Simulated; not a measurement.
**What a change of settings does to a run on MnSe**

The structure comes from a relaxation in the same program, started in the zincblende type. Whether it is a known phase or the ground state wasn't checked. The listed cell was then made from it by scaling, straining or moving an atom.

First run: DFT, PBE, all-electron LAPW, scalar-relativistic.

Command: `dft run input.yaml --threads 1 --pin off --max-ram 3072MiB --backend cpu --events-out ev --progress --plain --runs-dir out` The run took about 66 s on 1 thread of a shared machine.

```yaml
crystal:
  lattice:
    - [0.0, 2.93579741, 2.93579741]
    - [2.93579741, 0.0, 2.93579741]
    - [2.93579741, 2.93579741, 0.0]
  atoms:
    - { symbol: Mn, position: [0.0, 0.0, 0.0], spin: 4.0 }
    - { symbol: Se, position: [0.25, 0.25, 0.25] }
magnetization:
  spin_polarized: true
kpoints:
  mp_grid: { grid: [11, 11, 11] }
scf:
  occupations: { method: fermi_dirac, width: 0.05 }
hamiltonian:
  xc: pbe
  pseudopotentials: { kind: all_electron, lapw: { basis_error: 0.001 } }
output:
  forces: true
  stress: true
  eigenvalues: true
```

Result: converged; pressure 1.47 GPa; moment 4.95 μB; 11 SCF iterations.

The input is then changed:

```diff
@@ -10,5 +10,5 @@
   spin_polarized: true
 kpoints:
-  mp_grid: { grid: [11, 11, 11] }
+  mp_grid: { grid: [4, 4, 4] }
 scf:
   occupations: { method: fermi_dirac, width: 0.05 }
```

(1) Predict the outcome of the changed run.

## Answers

(1) It converged; pressure 1.24 GPa; moment 4.91 μB; 9 SCF iterations.
